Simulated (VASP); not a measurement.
Input of a VASP 6.6.1 run:

File INCAR:

```
SYSTEM = AlP
PREC = Accurate
ENCUT = 520
EDIFF = 1E-7
ISMEAR = 0
SIGMA = 0.02
LREAL = .FALSE.
LASPH = .TRUE.
NELM = 100
ALGO = Fast
ISIF = 2
LWAVE = .FALSE.
LCHARG = .FALSE.
MAGMOM = 0 0 0 0 0 0 0 0 0 0 0 0
LORBIT = 11
LSORBIT = .TRUE.
GGA_COMPAT = .FALSE.
GGA = PE
KPAR = 4
```

The input KPOINTS:

```
regular mesh
0
G
  6 5 6
  0 0 0
```

POSCAR

```
AlP                                     
1.0
    3.8548809918      0.0000000000      0.0000000000
    0.0000000000      5.4516249800      0.0000000000
    0.0000000000      0.0000000000      3.9184217350
  Al              P             
     2     2
Direct
     0.0000000000000000    0.0012388013025886    0.0000000000000000
     0.5000000000000000    0.5012388013025885    0.5000000000000000
     0.0000000000000000    0.2487611986974114    0.5000000000000000
     0.5000000000000000    0.7487611986974115    0.0000000000000000
```

KPOINTS_OPT

```
path GXSYGZURTZ,YT,UX,SR
20
line-mode
reciprocal
 0.0000000000  0.0000000000  0.0000000000  G
-0.5000000000  0.0000000000  0.0000000000  X

-0.5000000000  0.0000000000  0.0000000000  X
-0.5000000000  0.0000000000 -0.5000000000  S

-0.5000000000  0.0000000000 -0.5000000000  S
 0.0000000000  0.0000000000 -0.5000000000  Y

 0.0000000000  0.0000000000 -0.5000000000  Y
 0.0000000000  0.0000000000  0.0000000000  G

 0.0000000000  0.0000000000  0.0000000000  G
 0.0000000000 -0.5000000000  0.0000000000  Z

 0.0000000000 -0.5000000000  0.0000000000  Z
-0.5000000000 -0.5000000000  0.0000000000  U

-0.5000000000 -0.5000000000  0.0000000000  U
-0.5000000000 -0.5000000000 -0.5000000000  R

-0.5000000000 -0.5000000000 -0.5000000000  R
 0.0000000000 -0.5000000000 -0.5000000000  T

 0.0000000000 -0.5000000000 -0.5000000000  T
 0.0000000000 -0.5000000000  0.0000000000  Z

 0.0000000000  0.0000000000 -0.5000000000  Y
 0.0000000000 -0.5000000000 -0.5000000000  T

-0.5000000000 -0.5000000000  0.0000000000  U
-0.5000000000  0.0000000000  0.0000000000  X

-0.5000000000  0.0000000000 -0.5000000000  S
-0.5000000000 -0.5000000000 -0.5000000000  R
```

Potentials or basis: VASP PAW PBE potentials, release 64 (Al, P).

Run with:

```console
$ cat potpaw_PBE.64/Al/POTCAR potpaw_PBE.64/P/POTCAR > POTCAR
$ mpirun -np 4 vasp_ncl > vasp.out
```

**Question.** What does it give for the net moment?

**Answer.** 0.00 μB per cell.

**Question.** What does it give for the pressure?

**Answer.** 1.1 GPa.

Stress tensor (GPa, compression positive):
```
2.00 0.00 0.00
0.00 1.41 0.00
0.00 0.00 0.00
```

Cost: the PBE band structure with spin-orbit coupling behind this (4 atoms in its input) took 2.8 min on 4 MPI ranks of Intel Xeon 6975P-C (Granite Rapids). The host was shared, so the time is rough.
